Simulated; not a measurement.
In LaN (rock salt type) the La atom of the primitive cell, with all its periodic images, is moved by 0.02 Å along x.

```
La N
1.0
     0.00000    2.66000    2.66000
     2.66000    0.00000    2.66000
     2.66000    2.66000    0.00000
La N
1 1
Direct
  0.99624 0.00376 0.00376
  0.50000 0.50000 0.50000
```

The calculation used PBE, plane waves, PAW datasets (generated soft set 1).

Cutoff 420 eV; k-mesh 8×8×8 Γ-centred; Fermi–Dirac smearing of 0.1 eV; no spin polarisation; no spin–orbit coupling.

Q: What force results, and what does it mean for the zone-centre vibration?

A: The force on it along the displacement is 0.0353 eV/Å, a force constant of -1.77 eV/Å². It is negative: the displacement lowers the energy, so on this mesh the mode is unstable.

```tsv
atom	Fx (eV/Å)	Fy (eV/Å)	Fz (eV/Å)
La1	0.0353	0.0000	0.0000
N2	-0.0353	0.0000	0.0000
```

Where the force pushes the moved atom further off its site, the soft mode may be real or faked by the k-mesh. The k-mesh is modest, so these values aren't fully converged in k.
